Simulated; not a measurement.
Input

```yaml
crystal:
  lattice:
    - [3.2318821451, 0.0, 0.0]
    - [-1.6159410725, 2.7988920397, 0.0]
    - [0.0, 0.0, 5.1741041053]
  atoms:
    - { symbol: Zr, position: [0.3333333333, 0.6666666667, 0.25] }
    - { symbol: Zr, position: [0.6666666667, 0.3333333333, 0.75] }
hamiltonian:
  xc: pbe
  pseudopotentials:
    kind: paw
    paw:
      Zr: "pseudopotentials/Zr.paw"
basis:
  ecutwfc: 420
  fft_grid_basis: typed
kpoints:
  mp_grid: { grid: [11, 11, 6], shift: [0, 0, 0] }
magnetization:
  spin_polarized: false
scf:
  occupations: { method: gaussian, width: 0.6 }
  lower_state_search: "off"
output:
  stress: true
  write_density: true
  write_potential: true
  elf: true
  volumetric_format: npy
```

and its output:

```
band count auto-derived: 17 (N_el = 24.0; filled up to band 12; 16 by the electrons, moments and atoms)
Engine: dft, x86_64-unknown-linux-gnu
Pseudopotentials: kind: paw
Pseudopotential: Zr, paw, valence charge 12, recommended cutoff 420 eV (normal) 
Functional definition: PBE
  parameter kappa = 0.804
  parameter beta = 0.06672455060314922
  exchange = pbe_x(kappa = kappa, mu = beta*pi^2/3)
  correlation = pbe_c(beta = beta)
Crystal: 2 atoms, lattice volume = 46.803 Å³
Basis set: ecut = 420 eV, 941 PW (Γ)
Bands: 17, of which v1, the nominal top of the filled ones, is band 12 counted from 1 (11 counted from 0)
Symmetry: 24 space group operations
Space group: P63/mmc (ITA 194), of the structure as read, at distance tolerance 3.6e-5 Å
k-points: 64 of 726
Non-local potential: Zr, projectors of the file, l = 0: 3, l = 1: 2, l = 2: 2, l = 3: 2
PAW form: soft (Blöchl's): semilocal exchange-correlation on the pseudo side does not see the compensation charge
PAW one-centre angular grid: Zr, 590 points (default); XC on 64 Gauss nodes
Initial density: superposition of atomic densities (neutral atoms: chi_scale 0, normalization atom), corrected by the library's trained network
Initial wavefunctions: pseudopotential atomic-orbital guess
Functional: x = pbe(κ = 0.804, μ = 0.2195149727645171), c = pbe(β = 0.06672455060314922)
SCF iter   1: F=—  HF=-8367.875889 eV  |F-HF|=—  |Δ(HF+E_count)|=         —  Δρ=2.17e-3  dr2=1.23e-3  ethr=1.77e-3  ⟨swp⟩=4.7  Hψ=4111  notcnv=0
SCF iter   2: F=—  HF=-8367.874846 eV  |F-HF|=—  |Δ(HF+E_count)|=   1.04e-3  Δρ=1.33e-3  dr2=4.81e-4  ethr=5.12e-6  ⟨swp⟩=2.8  Hψ=2596  notcnv=0
SCF iter   3: F=—  HF=-8367.875045 eV  |F-HF|=—  |Δ(HF+E_count)|=   1.99e-4  Δρ=3.28e-4  dr2=2.86e-5  ethr=2.00e-6  ⟨swp⟩=2.1  Hψ=1831  notcnv=0
SCF iter   4: F=—  HF=-8367.875038 eV  |F-HF|=—  |Δ(HF+E_count)|=   7.30e-6  Δρ=1.60e-4  dr2=6.93e-6  ethr=1.19e-7  ⟨swp⟩=2.0  Hψ=1844  notcnv=0
iter 5 did not close the SCF: its close was put off for the readings that it lacked (scf_convergence_deferred on its scf_iter line)
SCF iter   5: F=-8367.875036 eV  HF=-8367.875036 eV  |F-HF|=6.81e-9  |Δ(HF+E_count)|=   1.70e-6  Δρ=1.30e-5  dr2=6.16e-8  ethr=2.89e-8  ⟨swp⟩=2.1  Hψ=1720  notcnv=0
SCF iter   6: F=-8367.875036 eV  HF=-8367.875036 eV  |F-HF|=3.48e-9  |Δ(HF+E_count)|=   1.24e-8  Δρ=5.46e-6  dr2=7.17e-9  ethr=2.56e-10  ⟨swp⟩=5.0  Hψ=6862  notcnv=0
SCF 1 converged in 6 iterations: F = -8367.875036 eV  dr2 = 7.17e-9
SCF converged after 6 iterations
Free energy (F): -8367.875036 eV
Harris-Foulkes:  -8367.875036 eV  (|F-HF|=3.48e-9)
Internal energy: -8367.422920 eV  (E = F + TS)
E sigma→0 (E₀):  -8367.648978 eV
Entropy (-TS):   -0.452116 eV (-226.058 meV/atom)
Fermi energy:    13.841173 eV
--- Per-component energies (eV) ---
  E_band       = -195.125664
  E_kinetic    = 665.338514
  E_local      = -1259.233932  (includes V_loc(G=0)·N_el)
  E_nonlocal   = 161.221254
  E_hartree    = 389.950756
  E_xc         = -322.801554
  E_vxc        = -381.167397  (∫ρ·V_xc dr)
  E_paw        = -5908.297514  (= ΣΔE_a)
  E_vpaw       = -161.183609  (= ΣTr[D̂ρ^β])
  E_aug_tail   = 0.000049  (compensation charges beyond the density's cutoff)
  E_ewald      = -2093.600492
  E_smearing   = -0.452116  (= −TS)
  E_closure    = 0.000000  (closes the sum)
  Σ components = -8367.875036   (vs F -8367.875036, Δ=0.00e0)
--- Stress (GPa, compression-positive) ---
        0.265672      -0.000000       0.000000
       -0.000000       0.265672       0.000000
        0.000000       0.000000       1.360425
  P = ⅓ Tr σ = 0.6306 GPa (6.306 kbar)
--- Band table (eV; the first three rows and the last of 64) ---
  k-point 0: bands = ["-34.8828", "-34.7341", "-13.3874", "-12.5532", "-12.5532", "-12.4174", "-12.4174", "-12.4042", "8.2831", "10.9045", "14.7937", "14.7937", "14.9066", "15.0446", "15.4695", "15.4695", "16.1029"]
  k-point 1: bands = ["-34.8730", "-34.7442", "-13.3256", "-12.5442", "-12.5442", "-12.4746", "-12.4266", "-12.4266", "8.5107", "10.8773", "14.6524", "14.6936", "14.6936", "14.7329", "15.3086", "15.3086", "16.4288"]
  k-point 2: bands = ["-34.8461", "-34.7717", "-13.1539", "-12.6632", "-12.5195", "-12.5195", "-12.4516", "-12.4516", "9.1374", "10.6375", "14.0468", "14.3198", "14.6119", "14.6119", "14.9810", "14.9810", "17.1309"]
  k-point 63: bands = ["-34.7145", "-34.7145", "-13.1913", "-13.1913", "-12.9328", "-12.9328", "-12.5710", "-12.5710", "12.1987", "12.1987", "12.9710", "12.9710", "13.8593", "13.8593", "15.9718", "15.9718", "18.3934"]
```

Command:

```sh
dft run input.yaml --threads 1 --pin off --max-ram 3584MiB --backend cpu --events-out ev --progress --plain --runs-dir out
```

On 1 thread of Intel(R) Xeon(R) Platinum 8259CL CPU @ 2.50GHz (Skylake/Cascade Lake) (shared host) this took about 4.2 s of wall time and 4.2 s of CPU time.
